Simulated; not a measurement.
Be: one input, then a changed one

The structure comes from a relaxation in the same program, started in the bcc type. Whether it is a known phase or the ground state wasn't checked. The listed cell was then made from it by scaling, straining or moving an atom.

First run: DFT, PBE, all-electron LAPW, scalar-relativistic.

Command: `dft run input.yaml --threads 1 --pin off --max-ram 2048MiB --backend cpu --events-out ev --progress --plain --runs-dir out` The run took 3.2 s on 1 thread of AMD EPYC 9R45 96-Core Processor (Zen 5) (shared host), peak memory 0.31 GiB.

```yaml
crystal:
  lattice:
    - [-1.2409627004, 1.2409627004, 1.268988807]
    - [1.2409627004, -1.2409627004, 1.268988807]
    - [1.2409627004, 1.2409627004, -1.268988807]
  atoms:
    - { symbol: Be, position: [0.0, 0.0, 0.0] }
kpoints:
  mp_grid: { grid: [20, 20, 20] }
scf:
  occupations: { method: fermi_dirac, width: 0.05 }
hamiltonian:
  xc: pbe
  pseudopotentials: { kind: all_electron, lapw: { basis_error: 0.001 } }
output:
  forces: true
  stress: true
  eigenvalues: true
```

Result: converged; pressure -0.01 GPa; no gap on the k mesh; 4 SCF iterations.

The input is then changed:

```diff
@@ -7,7 +7,7 @@
     - { symbol: Be, position: [0.0, 0.0, 0.0] }
 kpoints:
-  mp_grid: { grid: [20, 20, 20] }
+  mp_grid: { grid: [10, 10, 10] }
 scf:
-  occupations: { method: fermi_dirac, width: 0.05 }
+  occupations: { method: methfessel_paxton, width: 0.05 }
 hamiltonian:
   xc: pbe
```

Question: What does the second run give?

Answer: It converged; energy at zero smearing +8.9 meV/atom from the first run; pressure 0.08 GPa; no gap on the k mesh; 4 SCF iterations.
